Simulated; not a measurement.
What DFT gives for Li3Sb

```
CELL_PARAMETERS angstrom
4.52686 0.00000 0.00000
-2.26343 3.92038 0.00000
0.00000 0.00000 8.08960
ATOMIC_POSITIONS crystal
Li 0.00000 0.00000 0.25000
Li 0.00000 0.00000 0.75000
Li 0.33330 0.66670 0.58390
Li 0.66660 0.33330 0.08390
Li 0.33330 0.66670 0.91610
Li 0.66670 0.33340 0.41610
Sb 0.33330 0.66670 0.25000
Sb 0.66660 0.33330 0.75000
```

Level: PBE, no spin polarisation; 420 eV; 9×9×4 Γ-centred mesh; fermi-dirac occupations (width 0.1 eV); the program, fixed geometry.

(1) What does the stress say?

(2) Which atom feels the largest force, and which way?

(3) What is the band gap?

(4) Give the Bader charges.

(5) Is it stable against the elements?

Origin: a known structure type with other elements, at an estimated volume, so it need not be a known compound. Caveats: no spin-orbit coupling, which can shift this gap by tenths of an eV; the gap is not wide against the smearing.

Answers

(1) The pressure is 3.3 GPa (compression positive), so with the atoms held at these fractions the cell would first expand.

(2) The largest is on Li3 (and as large on other atoms): 0.16 eV/Å, components (0.00, 0.00, 0.16). It makes 0° with the line to a nearest neighbour, Li5 at 2.69 Å, pointing towards it.

(3) The gap is 0.24 eV, indirect (the least direct gap found is 1.95 eV).

(4) Bader charges in e: Li +0.83, Sb -2.50. In the mean Li gives up most and Sb takes most.

(5) -0.62 eV an atom against the elements' usual phases (free molecules for gases, crystals otherwise, with no correction for O₂ or N₂), so it is bound against them; other compounds may still compete. Relaxing would lower it.

Run time: the run behind this (8 atoms in its input) took 46 s of wall time on one thread (processor not recorded). The program was a development build.
